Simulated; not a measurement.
Relaxed sheet of SiSnH2 (a trial structure of the chair type), cell area A = 15.877 Å²:

```yaml
crystal:
  lattice:
    - [4.28175, 0.00000, 0.00000]
    - [-2.14087, 3.70810, 0.00000]
    - [0.00000, 0.00000, 32.00000]
  periodic: [true, true, false]
  atoms:
    - { symbol: Si, position: [0.33333, 0.66667, 0.51180] }
    - { symbol: Sn, position: [0.66667, 0.33333, 0.48740] }
    - { symbol: H, position: [0.33333, 0.66667, 0.55873] }
    - { symbol: H, position: [0.66667, 0.33333, 0.43331] }
```

All numbers below come from DFT PBE+D3(BJ), scalar-relativistic, plane waves, PAW. Plane waves to 420 eV, a k mesh through Γ of 9×9×1 on the computed 4-atom cell and Gaussian smearing (0.02 eV); no spin polarisation. The sheet is isolated along c (Coulomb cut-off).

Under strain along x with y held, atoms relaxed, stress positive in compression; ΔE is the free energy at this smearing, of which the stress is the derivative:

```
strain (%)  σxx (N/m)  σyy (N/m)  ΔE (meV/cell) thickness (Å)
        -2      0.865      0.230           8.38          4.031
        +2     -0.785     -0.209           7.91          3.997
```

**Question.** Which in-plane elastic constants follow from the stresses?

**Answer.** Central differences over Δε = 0.04 give C11 = 41.2 N/m from the stress along the strain and C12 = 11.0 N/m from the stress across it. The sheet is hexagonal, so C22 = C11: Poisson's ratio is C12/C11 = 0.27, Young's modulus (C11² − C12²)/C11 = 38 N/m and the shear modulus (C11 − C12)/2 = 15.1 N/m.

**Question.** Do the energies agree?

**Answer.** The second difference [ΔE(−ε) + ΔE(+ε)]/(A·ε²) = (8.38 + 7.91) meV/(15.877 Å² × 0.0004) × 16.02 N/m per eV/Å² = 41.1 N/m should equal C11 = 41.2 N/m; they differ by 0.4 %, so the two routes agree. The stress in compression and in tension differ in size because of the third-order constants.

**Question.** The unstrained thickness between the outer atoms is 4.013 Å. How does it respond?

**Answer.** d ln t/dε = (3.997 − 4.031)/(4.013 × 0.04) = -0.21: the sheet thins as it is stretched, as its bonds turn towards the plane.

**Question.** The gap on the k mesh is 1.401 eV at −2 %, 1.362 eV unstrained and 1.156 eV at +2 %. What is its slope?

**Answer.** On the stretched side -103 meV a percent, on the compressed side -19 meV a percent. The slopes differ, though both band edges stay at the same k points of the mesh: the gap curves with strain, or bands of different character cross there.

The sheet is soft in its plane because stretching is taken up partly by turning the buckled Si-Sn bonds and bending their angles, not only by lengthening them. The falling thickness shows this directly. The σ bonds, built from the diffuse valence orbitals of the heavier group 14 elements, are also much weaker springs than the C-C bonds of graphane.

The uneven gap response is probably a matter of symmetry. In hydrogenated sheets of this type the valence top is usually a degenerate pair of in-plane p states at Γ, and uniaxial strain of either sign splits it, pushing one member up. Stretching also lowers the antibonding conduction edge, so the two effects add in tension and largely cancel in compression. This would give a kink at zero strain rather than a smooth curvature, and the slope on either side should then not be read as a single deformation potential. Spin-orbit coupling, appreciable for Sn, would split such a pair already in the unstrained sheet and round off the kink.

Wall-clock times with 4 atoms in the input, where recorded: PBE+D3(BJ) cell relaxation, 22 s; PBE+D3(BJ) relaxation (3 runs), 74 to 91 s each. They ran on one thread (processor not recorded). Launch command: `dft run input.yaml --threads 1 --pin off --max-ram 3072MiB --backend cpu --events-out ev --progress --plain --runs-dir out`. The times give a sense of scale, and aren't a controlled comparison. The program was a development build.
